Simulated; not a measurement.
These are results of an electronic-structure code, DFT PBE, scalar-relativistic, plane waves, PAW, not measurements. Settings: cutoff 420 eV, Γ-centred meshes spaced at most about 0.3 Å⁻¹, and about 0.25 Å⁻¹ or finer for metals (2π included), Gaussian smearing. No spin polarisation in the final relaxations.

These are static total energies at zero pressure.

Compare these two cells of Al2BAs3, each relaxed at this level.

1.

```
Al B As
1.0
     6.15768    0.00000    0.00000
    -3.07884    5.33271    0.00000
     0.00000    0.00000    3.82111
Al B As
2 1 3
Direct
  0.33333 0.66667 0.00000
  0.66667 0.33333 0.00000
  0.00000 0.00000 0.00000
  0.50000 0.00000 0.50000
  0.50000 0.50000 0.50000
  0.00000 0.50000 0.50000
```

2.

```
Al B As
1.0
    -2.43923    2.43923    5.27147
     2.43923   -2.43923    5.27147
     2.43923    2.43923   -5.27147
Al B As
2 1 3
Direct
  0.75000 0.25000 0.50000
  0.25000 0.75000 0.50000
  0.00000 0.00000 0.00000
  0.50000 0.00000 0.50000
  0.00000 0.50000 0.50000
  0.50000 0.50000 0.00000
```

Question: Which is lower in energy, and by how much?

Answer: Cell 2 is lower, by 62 meV/atom. Cell 1 has space group P6/mmm (No. 191), 20.9 Å³/atom and no gap on its mesh; cell 2 has space group I4/mmm (No. 139), 20.9 Å³/atom and no gap. Counting As or B atoms around Al (for each partner element, those within 1.25 times its shortest distance or 1.15 times the sum of covalent radii, where it is the nearest in units of that sum or under 1.3), cell 1 has Al 6 and cell 2 has Al 2. Cell 2 holds As–As nets (shortest 2.44 Å); in cell 1 the shortest As–As distance is 3.08 Å. Even the lower one lies +0.88 eV/atom against the reference forms of the elements (uncorrected), so neither is stable at this level. In cell 1, around Al lie 6 As at 2.61 Å, 3 B at 3.56 Å and 3 Al at 3.56 Å; B is surrounded by 6 Al at 3.56 Å, 12 As at 3.62 Å and 2 B at 3.82 Å (long against covalent radii, as for large ions); around As lie 4 Al at 2.61 Å, 4 As at 3.08 Å and 4 B at 3.62 Å. In cell 2, Al is surrounded by 2 As at 2.64 Å; B has 4 As at 2.44 Å; around As on a site of symmetry mmm lie 2 As at 2.44 Å, 2 B at 2.44 Å and 2 Al at 2.64 Å; 1 more site not described. Both come from invented guesses. A third cell relaxed alike, in P4mm, lies 0.69 eV/atom below the lower of the two.

B stands nearly free of neighbours here, and without spin polarisation the energy of such atoms comes out too high. Cells relaxed within their symmetry can be saddle points.

Run times: 3 of the runs behind this (PBE cell relaxation; inputs of 6 atoms) took 3.7 to 7.7 min of wall time each, on one thread of AMD EPYC (Zen 3). Launch command: `dft run input.yaml --threads 1 --pin off --max-ram 2560MiB --backend cpu --events-out ev --progress --plain --runs-dir out`. The hosts were shared, and the program was a development build.
